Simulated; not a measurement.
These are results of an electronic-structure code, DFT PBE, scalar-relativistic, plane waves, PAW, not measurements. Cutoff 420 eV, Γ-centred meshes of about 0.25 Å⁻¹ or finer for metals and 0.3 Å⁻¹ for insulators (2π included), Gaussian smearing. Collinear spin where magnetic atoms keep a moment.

All energies are static (0 K, no zero-point motion).

Two forms of TiMoSe3 were relaxed alike.

A. (ferromagnetic moments up to 0.9 μB)

```
CELL_PARAMETERS angstrom
3.41760 0.00000 0.00000
-1.70880 2.95973 0.00000
0.00000 0.00000 10.49676
ATOMIC_POSITIONS crystal
Ti 0.00000 0.00000 0.49158
Mo 0.66667 0.33333 0.13446
Se 0.66667 0.33333 0.63668
Se 0.33333 0.66667 0.30651
Se 0.33333 0.66667 0.98177
```

B. (ferromagnetic moments up to 0.2 μB)

```
CELL_PARAMETERS angstrom
7.61670 0.00000 0.00000
-3.80835 6.59626 0.00000
0.00000 0.00000 3.20102
ATOMIC_POSITIONS crystal
Ti 0.66667 0.33333 0.00000
Mo 0.00000 0.00000 0.50000
Se 0.85062 0.14938 0.00000
Se 0.85062 0.70125 0.00000
Se 0.29875 0.14938 0.00000
```

Question: Which is lower in energy, and by how much?

Answer: A is lower, by 0.43 eV/atom. A has space group P3m1 (No. 156), 21.2 Å³/atom and no gap on its mesh; B has space group P-6m2 (No. 187), 32.2 Å³/atom and no gap. Counting Se atoms around Mo and Ti (those within 1.25 times the shortest such distance or 1.15 times the sum of covalent radii; a plus sign parts nearer from farther groups), A has Ti 3+3, Mo 6 and B has Ti 3, Mo 6. Both come from trial cells of a structure search, whose lowest cell (P-1, 20.4 Å³/atom) lies 107 meV/atom below the lower of the two.

No dispersion correction is applied, so the spacing and binding between layers, chains or molecules are poorly described (P3m1), and this can change margins and order among such cells. Another magnetic order may lie lower. Cells relaxed within their symmetry can be saddle points. Some candidate types were left out of the draw beforehand, so a known form may be missing.

Cost: 3 of the runs behind this (PBE cell relaxation; inputs of 5 to 10 atoms) took 2.3 to 13 min of wall time each, on 1 to 4 threads of Intel Xeon at 2.7 GHz. Launch command of the longest: `dft run input.yaml --threads 1 --pin off --max-ram 2560MiB --backend cpu --events-out ev --progress --plain --runs-dir out`. The hosts were shared, so the times are rough. The program was a development build.
